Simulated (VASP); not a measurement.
**CdO (distorted zincblende): a PBEsol single-point calculation in VASP**

INCAR

```
SIGMA = 0.02
LASPH = .TRUE.
IBRION = -1
ISMEAR = -1
LWAVE = .FALSE.
NBANDS = 16
EDIFF = 1E-7
LCHARG = .TRUE.
ISIF = 2
ENCUT = 520
LELF = .TRUE.
LREAL = .FALSE.
GGA = PS
PREC = Accurate
NSW = 0
NELM = 120
```

KPOINTS

```
KPOINTS created by Atomic Simulation Environment
0
Gamma
8 8 8
0 0 0
```

POSCAR

```
Cd O
 1.0000000000000000
    -0.0529000000000000    2.4658000000000002    2.5552999999999999
     2.4887999999999999   -0.0549000000000000    2.5573000000000001
     2.4601999999999999    2.4390999999999998   -0.0262000000000000
 Cd  O
   1   1
Cartesian
  2.4437296700000002  2.3990263600000006  5.0848818600000003
  1.2157898299999998  1.3185895000000001  1.1654322900000000
```

VASP ran with the recommended PBE PAW datasets (18 valence electrons in the cell).

Command

```
mpirun -np 1 vasp_std
```

OSZICAR

```
N       E                     dE             d eps       ncg     rms          rms(c)
DAV:   1     0.112999956201E+03    0.11300E+03   -0.10190E+04  8728   0.112E+03
DAV:   2    -0.645393167650E+01   -0.11945E+03   -0.11028E+03  9552   0.281E+02
DAV:   3    -0.100469854763E+02   -0.35931E+01   -0.35862E+01 10016   0.537E+01
DAV:   4    -0.100570739015E+02   -0.10088E-01   -0.10088E-01 10280   0.280E+00
DAV:   5    -0.100571125180E+02   -0.38617E-04   -0.38616E-04 10288   0.150E-01    0.118E+01
DAV:   6    -0.836417290657E+01    0.16929E+01   -0.49222E+00 11120   0.379E+01    0.928E+00
DAV:   7    -0.830499412822E+01    0.59179E-01   -0.77686E-01  8528   0.853E+00    0.512E+00
DAV:   8    -0.828357858608E+01    0.21416E-01   -0.15167E-01  8720   0.320E+00    0.664E-01
DAV:   9    -0.827814275058E+01    0.54358E-02   -0.12385E-02  9648   0.109E+00    0.140E-01
DAV:  10    -0.827823917196E+01   -0.96421E-04   -0.18489E-03  9056   0.414E-01    0.477E-02
DAV:  11    -0.827830490825E+01   -0.65736E-04   -0.13913E-04 10264   0.129E-01    0.380E-02
DAV:  12    -0.827829422902E+01    0.10679E-04   -0.36035E-05 10128   0.709E-02    0.961E-03
DAV:  13    -0.827829412259E+01    0.10643E-06   -0.23897E-06  9264   0.182E-02    0.241E-03
DAV:  14    -0.827829412944E+01   -0.68492E-08   -0.28038E-07 10336   0.488E-03
   1 F= -.82782941E+01 E0= -.82782625E+01  d E =-.631891E-04
```

From OUTCAR

```
k-points           NKPTS =    260   k-points in BZ     NKDIM =    260   number of bands    NBANDS=     16

   NELECT =      18.0000    total number of electrons

   dimension x,y,z NGX =    28 NGY =   28 NGZ =   28
   dimension x,y,z NGXF=    56 NGYF=   56 NGZF=   56

  energy-cutoff  :      520.00
  volume of cell :       31.86
      direct lattice vectors                 reciprocal lattice vectors
    -0.052900000  2.465800000  2.555300000    -0.195726911  0.199512217  0.194767277
     2.488800000 -0.054900000  2.557300000     0.197646624 -0.197267694  0.194450040
     2.460200000  2.439100000 -0.026200000     0.202318157  0.203850920 -0.192522588

 k-points in reciprocal lattice and weights: KPOINTS created by Atomic Simulation Env
   0.00000000  0.00000000  0.00000000       0.002
   0.12500000  0.00000000 -0.00000000       0.004
   0.25000000  0.00000000 -0.00000000       0.004
   0.37500000  0.00000000 -0.00000000       0.004
   0.50000000  0.00000000 -0.00000000       0.002
   0.00000000  0.12500000  0.00000000       0.004
   0.12500000  0.12500000  0.00000000       0.004
   0.25000000  0.12500000  0.00000000       0.004
   ...

 E-fermi :   0.5556

 k-point     1 :       0.0000    0.0000    0.0000
  band No.  band energies     occupation
      1     -16.6027      2.00000
      2      -6.8885      2.00000
      3      -6.7466      2.00000
      4      -6.5378      2.00000
      5      -5.7295      2.00000
      6      -5.6966      2.00000
      7      -0.0229      2.00000
      8       0.3477      1.99994
      9       0.4472      1.99116
     10       0.5978      0.21574
     11      12.3647      0.00000
     12      12.8166      0.00000
     13      13.2417      0.00000
     14      17.4871      0.00000
     15      18.0411      0.00000
     16      18.2417      0.00000

 k-point     2 :       0.1250    0.0000   -0.0000
  band No.  band energies     occupation
      1     -16.5569      2.00000
      2      -6.8420      2.00000
      3      -6.6902      2.00000
      4      -6.4978      2.00000
      5      -5.7299      2.00000
      6      -5.7049      2.00000
      7      -0.7749      2.00000
      8       0.2159      2.00000
      9       0.4402      1.99377
     10       1.3305      0.00000
     11      11.1641      0.00000
     12      12.7557      0.00000
     13      13.3659      0.00000
     14      16.8046      0.00000
     15      17.4348      0.00000
     16      18.1703      0.00000

 k-point     3 :       0.2500    0.0000   -0.0000
  band No.  band energies     occupation
      1     -16.4475      2.00000
      2      -6.7001      2.00000
      3      -6.5491      2.00000
      4      -6.3673      2.00000
      5      -5.7102      2.00000
      6      -5.6917      2.00000
      7      -1.9374      2.00000
      8       0.0539      2.00000
      9       0.1498      2.00000
     10       2.5441      0.00000
     11       9.1613      0.00000
     12      12.5363      0.00000
     13      13.5847      0.00000
     14      15.9293      0.00000
     15      17.3185      0.00000
     16      17.8887      0.00000

 k-point     4 :       0.3750    0.0000   -0.0000
  band No.  band energies     occupation
      1     -16.3401      2.00000
      2      -6.5542      2.00000
      3      -6.4809      2.00000
      4      -5.9733      2.00000
      5      -5.6663      2.00000
      6      -5.6033      2.00000
      7      -3.1778      2.00000
      8      -0.2096      2.00000
      9      -0.0778      2.00000
     10       3.8750      0.00000
     11       7.5013      0.00000
     12      12.1408      0.00000
     13      13.5888      0.00000
     14      15.4144      0.00000
     15      17.9767      0.00000
     16      18.4821      0.00000

 k-point     5 :       0.5000    0.0000   -0.0000
  band No.  band energies     occupation
      1     -16.2963      2.00000
      2      -6.5198      2.00000
      3      -6.4618      2.00000
      4      -5.6481      2.00000
      5      -5.5642      2.00000
      6      -5.5439      2.00000
      7      -3.8908      2.00000
      8      -0.3479      2.00000
      9      -0.1559      2.00000
     10       4.7012      0.00000
     11       6.6268      0.00000
     12      11.9546      0.00000
     13      13.5322      0.00000
     14      15.2535      0.00000
     15      18.4739      0.00000
     16      19.0033      0.00000

 k-point     6 :       0.0000    0.1250    0.0000
  band No.  band energies     occupation
      1     -16.5619      2.00000
      2      -6.8501      2.00000
      3      -6.7174      2.00000
      4      -6.4924      2.00000
      5      -5.7271      2.00000
      6      -5.6981      2.00000
      7      -0.8194      2.00000
      8       0.3674      1.99984
      9       0.4958      1.90390
     10       1.2466      0.00000
     11      11.1226      0.00000
     12      12.7758      0.00000
     13      13.2925      0.00000
     14      16.8389      0.00000
     15      17.5230      0.00000
     16      18.1981      0.00000

 k-point     7 :       0.1250    0.1250    0.0000
  band No.  band energies     occupation
      1     -16.5435      2.00000
      2      -6.8413      2.00000
      3      -6.6745      2.00000
      4      -6.4547      2.00000
      5      -5.7799      2.00000
      6      -5.6724      2.00000
      7      -0.7862      2.00000
      8       0.0862      2.00000
      9       0.3372      1.99996
     10       1.5080      0.00000
     11      11.7105      0.00000
     12      12.2871      0.00000
     13      13.0419      0.00000
     14      14.7902      0.00000
     15      19.2506      0.00000
     16      19.6656      0.00000

 k-point     8 :       0.2500    0.1250    0.0000
  band No.  band energies     occupation
      1     -16.4533      2.00000
      2      -6.7248      2.00000
      3      -6.5406      2.00000
      4      -6.3358      2.00000
      5      -5.8065      2.00000
      6      -5.6557      2.00000
      7      -1.6099      2.00000
      8      -0.1362      2.00000
      9       0.0118      2.00000
     10       2.4931      0.00000
     11      10.0429      0.00000
     12      12.0564      0.00000
     13      13.0976      0.00000
     14      14.4736      0.00000
     15      18.4417      0.00000
     16      19.7982      0.00000

 k-point     9 :       0.3750    0.1250   -0.0000
  band No.  band energies     occupation
      1     -16.3464      2.00000
      2      -6.5502      2.00000
      3      -6.4408      2.00000
      4      -6.0497      2.00000
      5      -5.7325      2.00000
      6      -5.6223      2.00000
      7      -2.7906      2.00000
      8      -0.3871      2.00000
      9      -0.2627      2.00000
     10       3.8195      0.00000
     11       8.1985      0.00000
     12      11.4278      0.00000
     13      13.2466      0.00000
     14      15.2472      0.00000
     15      17.9833      0.00000
     16      19.7122      0.00000

 k-point    10 :       0.5000    0.1250   -0.0000
  band No.  band energies     occupation
      1     -16.2846      2.00000
      2      -6.5103      2.00000
      3      -6.4060      2.00000
      4      -5.7311      2.00000
      5      -5.6272      2.00000
      6      -5.4396      2.00000
      7      -3.7135      2.00000
      8      -0.5834      2.00000
      9      -0.3939      2.00000
     10       5.0754      0.00000
     11       6.8403      0.00000
     12      10.9176      0.00000
     13      13.3833      0.00000
     14      15.7801      0.00000
     15      18.3015      0.00000
     16      19.5768      0.00000

 k-point    11 :      -0.3750    0.1250    0.0000
  band No.  band energies     occupation
      1     -16.3022      2.00000
      2      -6.5342      2.00000
      3      -6.4397      2.00000
      4      -5.8817      2.00000
      5      -5.6824      2.00000
      6      -5.4249      2.00000
      7      -3.3853      2.00000
      8      -0.6380      2.00000
      9      -0.2442      2.00000
     10       4.7038      0.00000
     11       7.2495      0.00000
     12      10.6466      0.00000
     13      13.6462      0.00000
     14      16.3045      0.00000
     15      18.2541      0.00000
     16      18.8079      0.00000

 k-point    12 :      -0.2500    0.1250    0.0000
  band No.  band energies     occupation
      1     -16.3894      2.00000
      2      -6.6523      2.00000
      3      -6.5148      2.00000
      4      -6.2424      2.00000
      5      -5.7442      2.00000
      6      -5.5677      2.00000
      7      -2.2868      2.00000
      8      -0.4750      2.00000
      9       0.0954      2.00000
     10       3.3738      0.00000
     11       8.6907      0.00000
     12      10.8193      0.00000
     13      14.0136      0.00000
     14      16.6473      0.00000
     15      17.1291      0.00000
     16      18.9160      0.00000

 ...

  Total        0.9566457      0.7616404      0.7608836      1.2788353     -0.0021513     -0.8514320
  in kB       48.1062099     38.3001057     38.2620489     64.3079403     -0.1081785    -42.8153983
  external PRESSURE =      41.5561215 kB  Pullay stress =       0.0000000 kB

 POSITION                                       TOTAL-FORCE (eV/Angst)
 -----------------------------------------------------------------------------------
      2.44373      2.39903      5.08488         0.164369      0.571870     -0.817471
      1.21579      1.31859      1.16543        -0.164369     -0.571870      0.817471
 -----------------------------------------------------------------------------------
    total drift:                                0.000410      0.000451     -0.000468

  FREE ENERGIE OF THE ION-ELECTRON SYSTEM (eV)
  ---------------------------------------------------
  free  energy   TOTEN  =        -8.2782941294 eV

  energy  without entropy=       -8.2782309404  energy(sigma->0) =       -8.27826253
```

| Quantity | Value |
| --- | --- |
| gap between bands v and c on the k mesh | 0.10 eV |
| least direct gap on the k mesh | 0.15 eV |
| pressure | 4.2 GPa |
| largest force | 1.01 eV/Å |

Band v is the last that the valence electrons fill when counted band by band, and c is the next.

The run took about 91 s on one core of a shared host (Intel Xeon Platinum 8488C) and held 0.26 GiB at most.
